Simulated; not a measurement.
input.yaml

```yaml
crystal:
  lattice:
    - [0.0, 1.5481131776, 1.5481131776]
    - [1.5481131776, 0.0, 1.5481131776]
    - [1.5481131776, 1.5481131776, 0.0]
  atoms:
    - { symbol: C, position: [0.0, 0.0, 0.0] }
hamiltonian:
  xc: r2scan0
  pseudopotentials:
    kind: paw
    paw:
      C: "pseudopotentials/C.paw"
basis:
  ecutwfc: 500
  fft_grid_basis: typed
kpoints:
  mp_grid: { grid: [9, 9, 9], shift: [0, 0, 0] }
magnetization:
  spin_polarized: false
scf:
  occupations: { method: fermi_dirac, width: 0.1 }
```

Terminal output

```
Engine: dft, aarch64-unknown-linux-gnu
Pseudopotentials: kind: paw
Pseudopotential: C, paw, valence charge 4, recommended cutoff 500 eV (meta_gga) 
Functional definition: r2SCAN0
  parameter a = 0.25
  parameter k0 = 0.174
  parameter k1 = 0.065
  parameter a1 = 4.9479
  exchange = (1 - a)*r2scan_x(k0 = k0, k1 = k1, a1 = a1) + a*exact_x
  correlation = r2scan_c
Crystal: 1 atoms, lattice volume = 7.421 Å³
Basis set: ecut = 500 eV, 169 PW (Γ), exchange–correlation on 64×64×64 points (64 copies of the dense FFT grid, shifted against one another)
Bands: 6, of which v1, the nominal top of the filled ones, is band 2 counted from 1 (1 counted from 0)
Symmetry: 48 space group operations
Space group: Fm-3m (ITA 225), of the structure as read, at distance tolerance 2.0e-5 Å
k-points: 35 of 729
Non-local potential: C, projectors of the file, l = 0: 2, l = 1: 2, l = 2: 1
PAW form: soft (Blöchl's): semilocal exchange-correlation on the pseudo side does not see the compensation charge
PAW frozen core: C, regenerated for the run's functional, and the local potential with it (the file was generated under x = pbe(κ = 0.804, μ = 0.2195149727645171), c = pbe(β = 0.06672455060314922))
PAW one-centre angular grid: C, 302 points (default); XC on 239 of its mesh's 2573 points in the sphere
Initial density: superposition of atomic densities (neutral atoms: chi_scale 0, normalization atom), corrected by the library's trained network
Initial wavefunctions: pseudopotential atomic-orbital guess
Functional: x = r2scan, c = r2scan; τ floored in thin density (d = 2e-4 eV/Å³), warm-up for x = 0.75 r2scan + 0.25 exact, c = r2scan; τ floored in thin density (d = 2e-4 eV/Å³)
SCF iter   1: F=—  HF=-246.841029 eV  |F-HF|=—  |Δ(HF+E_count)|=         —  Δρ=9.11e-3  dr2=2.35e-3  dr2_τ=3.07e-3  ethr=1.77e-3  ⟨swp⟩=5.5  Hψ=875  notcnv=0
SCF iter   2: F=—  HF=-246.856673 eV  |F-HF|=—  |Δ(HF+E_count)|=   1.56e-2  Δρ=4.06e-3  dr2=3.57e-4  dr2_τ=2.32e-5  ethr=5.87e-5  ⟨swp⟩=3.0  Hψ=492  notcnv=0  defer=1
iter 3 solved again at ethr=5.88e-7 eV; its pass at ethr=8.93e-6 eV (dr2=2.35e-5 eV) is discarded
SCF iter   3: F=—  HF=-246.856983 eV  |F-HF|=—  |Δ(HF+E_count)|=   3.11e-4  Δρ=1.02e-3  dr2=2.28e-5  dr2_τ=2.86e-6  ethr=5.88e-7  ⟨swp⟩=2.0  Hψ=567  notcnv=0
SCF iter   4: F=—  HF=-246.857014 eV  |F-HF|=—  |Δ(HF+E_count)|=   3.04e-5  Δρ=5.37e-5  dr2=1.25e-7  dr2_τ=3.80e-9  ethr=5.71e-7  ⟨swp⟩=2.6  Hψ=306  notcnv=0
SCF iter   5: F=—  HF=-246.857014 eV  |F-HF|=—  |Δ(HF+E_count)|=   1.77e-7  Δρ=4.69e-6  dr2=8.91e-10  dr2_τ=5.96e-10  ethr=3.14e-9  ⟨swp⟩=3.0  Hψ=352  notcnv=0
SCF iter   6: F=-246.857014 eV  HF=-246.857014 eV  |F-HF|=9.04e-11  |Δ(HF+E_count)|=   1.97e-9  Δρ=1.21e-6  dr2=6.33e-11  dr2_τ=5.56e-12  ethr=2.23e-11  ⟨swp⟩=3.0  Hψ=351  notcnv=0
SCF 1 converged in 6 iterations: F = -246.857014 eV  dr2 = 6.33e-11
Initial density: handed on by an earlier stage of this run
Initial wavefunctions: those handed on with the density
Functional: x = 0.75 r2scan + 0.25 exact, c = r2scan; τ floored in thin density (d = 2e-4 eV/Å³)
Frozen-core exchange: fock
iter 1 solved again at ethr=1.14e-4 eV; its pass at ethr=1.00e-1 eV (dr2=4.57e-3 eV) is discarded
SCF iter   1: F=—  HF=-246.332437 eV  |F-HF|=—  |Δ(HF+E_count)|=         —  Δρ=9.74e-3  dr2=4.78e-3  dr2_τ=9.09e-4  ethr=1.14e-4  ⟨swp⟩=2.7  Hψ=874  notcnv=0
SCF iter   2: F=—  HF=-246.330612 eV  |F-HF|=—  |Δ(HF+E_count)|=   1.82e-3  Δρ=3.68e-3  dr2=8.15e-4  dr2_τ=1.93e-5  ethr=1.14e-4  ⟨swp⟩=2.0  Hψ=281  notcnv=0
SCF iter   3: F=—  HF=-246.330417 eV  |F-HF|=—  |Δ(HF+E_count)|=   1.95e-4  Δρ=1.55e-4  dr2=1.46e-4  dr2_τ=9.54e-8  ethr=1.65e-5  ⟨swp⟩=2.3  Hψ=358  notcnv=0
SCF iter   4: F=—  HF=-246.332290 eV  |F-HF|=—  |Δ(HF+E_count)|=   1.87e-3  Δρ=8.12e-4  dr2=3.40e-5  dr2_τ=5.41e-6  ethr=1.29e-8  ⟨swp⟩=4.1  Hψ=586  notcnv=0
SCF iter   5: F=-246.332277 eV  HF=-246.332277 eV  |F-HF|=1.21e-9  |Δ(HF+E_count)|=   1.32e-5  Δρ=1.60e-5  dr2=1.65e-6  dr2_τ=5.89e-10  ethr=1.29e-8  ⟨swp⟩=3.5  Hψ=426  notcnv=0
SCF 2 stopped early in 5 iterations: F = -246.332277 eV  dr2 = 1.65e-6
hybrid outer 1: dexx = +2.022e-3 eV, tail = 4.29e-6 eV
Frozen-core exchange: fock
SCF iter   1: F=—  HF=-246.332251 eV  |F-HF|=—  |Δ(HF+E_count)|=         —  Δρ=1.01e-4  dr2=1.91e-6  dr2_τ=6.61e-8  ethr=5.36e-7  ⟨swp⟩=2.9  Hψ=472  notcnv=0
iter 2 solved again at ethr=2.91e-11 eV; its pass at ethr=1.17e-8 eV (dr2=1.16e-9 eV) is discarded
SCF iter   2: F=—  HF=-246.332251 eV  |F-HF|=—  |Δ(HF+E_count)|=   1.92e-7  Δρ=1.17e-5  dr2=1.44e-6  dr2_τ=7.93e-10  ethr=2.91e-11  ⟨swp⟩=2.8  Hψ=773  notcnv=0
SCF iter   3: F=-246.332298 eV  HF=-246.332298 eV  |F-HF|=2.04e-9  |Δ(HF+E_count)|=   4.72e-5  Δρ=1.29e-5  dr2=1.17e-8  dr2_τ=1.64e-10  ethr=2.91e-11  ⟨swp⟩=3.7  Hψ=409  notcnv=0
SCF 3 converged in 3 iterations: F = -246.332298 eV  dr2 = 1.17e-8
hybrid outer 2: dexx = +3.236e-7 eV, tail = 2.45e-8 eV, Δε = 6.12e-3 eV (about 4.37e-4 eV left of the loop's levels)
hybrid SCF converged: 2 outer / 8 inner (+6 warm-up), last move |dexx| = 3.24e-7 eV, tail = 2.45e-8 eV
Stability not checked: this state was not tested for a lower state beside it, because the functional holds exact exchange (a hybrid, or Hartree-Fock), whose exchange loop this test does not read (fock_operator; see scf.lower_state_search)
Free energy (F): -246.332299 eV
Frozen-core exchange: fock
Harris-Foulkes:  -246.332299 eV  (|F-HF|=2.04e-9)
Internal energy: -246.322240 eV  (E = F + TS)
E sigma→0 (E₀):  -246.327270 eV
Entropy (-TS):   -0.010058 eV (-10.058 meV/atom)
Fermi energy:    10.706068 eV
--- Per-component energies (eV) ---
  E_band       = 5.486402
  E_kinetic    = 75.613455
  E_local      = -42.017830  (includes V_loc(G=0)·N_el)
  E_nonlocal   = 28.124031
  E_hartree    = 5.386055
  E_xc         = -34.854944
  E_vxc        = -47.402649  (∫ρ·V_xc dr)
  E_exx        = -9.012610  (= α·E_x^exact, valence–valence)
  E_paw        = -98.942790  (= ΣΔE_a)
  E_vpaw       = -3.832203  (= ΣTr[D̂ρ^β])
  E_aug_tail   = -0.000000  (compensation charges beyond the density's cutoff)
  E_vtau       = 2.254640  (kinetic-family band-sum trace: ∫τ·v_τ [+ j·A + Jᵃ·Aᵃ] dr)
  E_ewald      = -170.582847
  E_core_change = -0.034759  (= ΣΔE_core)
  E_smearing   = -0.010058  (= −TS)
  E_closure    = -0.000000  (closes the sum)
  Σ components = -246.332299   (vs F -246.332299, Δ=0.00e0)
--- Band table (eV; the first three rows and the last of 35) ---
  k-point 0: bands = ["-12.0146", "20.3661", "20.3661", "20.3661", "42.4672"]
  k-point 1: bands = ["-11.4614", "18.5825", "20.0781", "20.0781", "39.4578"]
  k-point 2: bands = ["-9.8141", "13.8503", "19.4300", "19.4300", "37.4056"]
  k-point 34: bands = ["2.0052", "6.3249", "6.9391", "11.3104", "32.1580"]
  guard bands above this table: 1 of the run's 6 bands, where the rule asks 2: the bands that hold charge and the lowest empty level above them stay in the table. The solve was not asked for them (output.publish_guard_bands: true or output.eigenvalues: true publishes all)
```

Command:

```sh
dft run input.yaml --threads 4 --pin off --max-ram 8192MiB --backend cpu --events-out ev --progress --plain --runs-dir out
```

On 4 threads of Arm Neoverse V2 (shared host) this took about 4.3 s of wall time and 5.5 s of CPU time, with 0.63 GiB at the peak.
